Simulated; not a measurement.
# Structure optimisation: niobium, hcp

These are results of DFT, PBE, plane waves (420 eV) with PAW, scalar-relativistic, not measurements.

k-point mesh 12×12×7, Fermi-Dirac smearing 0.1 eV, no spin polarisation. Cell and atoms relax.

Starting structure:

```
CELL_PARAMETERS angstrom
2.94032 0.00000 0.00000
-1.47016 2.54639 0.00000
0.00000 0.00000 4.80154
ATOMIC_POSITIONS crystal
Nb 0.33333 0.66667 0.25000
Nb 0.66667 0.33333 0.75000
```

Problem. What cell does the relaxation end in?

Solution. P6_3/mmc with a = 2.870 Å, c = 5.242 Å (c/a = 1.826); 18.70 Å³ per atom against 17.98 at the start (4.0 %).

Problem. How much energy does the relaxation gain?

Solution. 69.5 meV per atom.

Path of the relaxation (the plane waves are chosen anew near the end, which can shift the energy a little):

| step | E − E(final) (meV/atom) | V (Å³/atom) | P (GPa) | max force (eV/Å) |
| --- | --- | --- | --- | --- |
| 0 | 69.47 | 17.975 | 6.75 | 0.000 |
| 1 | 41.30 | 19.310 | -5.10 | 0.000 |
| 2 | 17.33 | 19.018 | -2.89 | 0.000 |
| 3 | 7.72 | 18.560 | 1.67 | 0.000 |
| 4 | 0.29 | 18.680 | 0.12 | 0.000 |
| 5 | 0.22 | 18.705 | -0.06 | 0.000 |
| 6 | 0.21 | 18.697 | 0.00 | 0.000 |
| 7 | 0.00 | 18.697 | 0.00 | 0.000 |

Timing: the PBE relaxation behind this (2 atoms in its input) took 33 s of wall time on one thread (processor not recorded). The program was a development build.
